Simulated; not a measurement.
Level of theory: DFT PBE, scalar-relativistic, plane waves, PAW. All cells share a 420 eV cutoff and Γ-centred k meshes spaced at most about 0.3 Å⁻¹ (about 0.25 or finer for metals, 2π included). No spin polarisation.

Each guess is relaxed in cell and atoms at zero pressure, on a coarse mesh first where it starts far from rest and then on a converged one. The steps can't lower the symmetry of the start, but it can rise. Energies are static (0 K, no zero-point motion).

Two unrelaxed guesses for SiGeTe₂S₂:

A.

Space group I4/mmm (No. 139). a = 6.046 Å, b = 6.046 Å, c = 9.247 Å, α = 90.00°, β = 90.00°, γ = 90.00°
```json
{"atom": "Si", "site": "2b", "symmetry": "4/mmm", "x": "0.5000", "y": "0.5000", "z": "0.0000"}
{"atom": "Ge", "site": "2a", "symmetry": "4/mmm", "x": "0.0000", "y": "0.0000", "z": "0.0000"}
{"atom": "Te", "site": "4e", "symmetry": "4mm", "x": "0.5000", "y": "0.5000", "z": "0.2036"}
{"atom": "S", "site": "4c", "symmetry": "mmm.", "x": "0.0000", "y": "0.5000", "z": "0.0000"}
```

B.

Space group P4/mmm (No. 123). a = 4.252 Å, b = 4.252 Å, c = 8.997 Å, α = 90.00°, β = 90.00°, γ = 90.00°
```csv
atom,site,symmetry,x,y,z
Si,1c,4/mmm,0.5000,0.5000,0.0000
Ge,1d,4/mmm,0.5000,0.5000,0.5000
Te,2f,mmm.,0.0000,0.5000,0.0000
S,2g,4mm,0.0000,0.0000,0.2476
```

Question: Where do they end, and which end is lower?

Answer: A ends lower, by 0.43 eV/atom. A: I4/mmm at 28.2 Å³/atom → I4/mmm at 23.2 Å³/atom; B: P4/mmm at 27.1 Å³/atom → P4/mmm at 26.1 Å³/atom. The shortest distance is 2.43 Å (Ge–S and Si–S) in the end of A and 1.94 Å (S–S) in the end of B. The end of B holds S–S pairs (shortest 1.94 Å); in the end of A the shortest S–S distance is 3.44 Å. End of A. Conventional cell: a = 4.859 Å, c = 11.781 Å. Si has 4 S at 2.43 Å and 2 Te at 2.88 Å; Ge is surrounded by 4 S at 2.43 Å and 2 Te at 3.01 Å; around Te lie 1 Si at 2.88 Å and 1 Ge at 3.01 Å; S is surrounded by 2 Ge at 2.43 Å and 2 Si at 2.43 Å. End of B. Conventional cell: a = 5.647 Å, c = 4.910 Å. Si has 2 Ge at 2.46 Å and 4 Te at 2.82 Å; Ge has 2 Si at 2.46 Å; Te is surrounded by 2 Si at 2.82 Å and 4 S at 3.19 Å; around S lie 1 S at 1.94 Å, 1 S at 2.97 Å and 4 Te at 3.19 Å.

Ends held by symmetry can be saddle points. Even the lowest of the cells shown lies +0.04 eV/atom against the elements. Spin–orbit coupling, which can matter for Te, is left out. Some structure types and database cells were kept out of the candidates from the start, so a known form may be missing.
